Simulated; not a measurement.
# CuO: the effect of target pressure

Crystal: CuO.

```
Cu O
1.0
     2.55255    0.00000    0.00000
     0.00000    2.55255    0.00000
     0.00000    0.00000    2.55255
Cu O
1 1
Cartesian
  0.0000 0.0000 0.0000
  1.2763 1.2763 1.2763
```

Measurements of this composition are mostly on another form, of space group No. 15.

Alike in all runs:

| Item | Value |
| --- | --- |
| Program | unnamed code |
| Task | relaxation of cell and atoms |
| Functional | PBE |
| Potentials or basis | built-in PAW |
| Cutoff | 420 eV (not typed: the program's choice for these potentials) |
| k mesh | 10 × 10 × 10 |
| Occupations | fermi-dirac, width 0.05 eV |
| Spin | no spin polarisation |

Each run relaxes the cell or the atoms first.

```tsv
target pressure	relaxed volume (Å³/atom)
0 GPa	9.15
2 GPa	?
5 GPa	8.91
10 GPa	8.70
20 GPa	8.34
30 GPa	8.05
```

Question: What does the run with target pressure 2 GPa give?

Answer: Relaxed volume 9.05 Å³/atom.

Worked out: In Murnaghan's law V^(-B') rises as a straight line in P. The other rows fit best with B' = 4.1, V0 = 9.15 Å³/atom and B0 = 178 GPa, which gives 9.05 Å³/atom at 2 GPa, against the run's 9.05.

Caveats: the plane-wave basis is chosen anew once the cell has moved, so the energies of steps on either side of that aren't comparable; an odd number of electrons without spin polarisation forces a metal; a magnetic or distorted state may lie lower; the run has no spin polarisation.

Timing: 6 timed runs behind this (PBE cell relaxation; inputs of 2 atoms) took 2.9 to 6.8 s of wall time each (median 5.1 s), on 2 threads of Arm Neoverse V1. Launch command: `dft run input.yaml --threads 2 --pin off --max-ram 5632MiB --backend cpu --events-out ev --progress --plain --runs-dir out`. The hosts were shared, so the times are rough. The program was a development build.
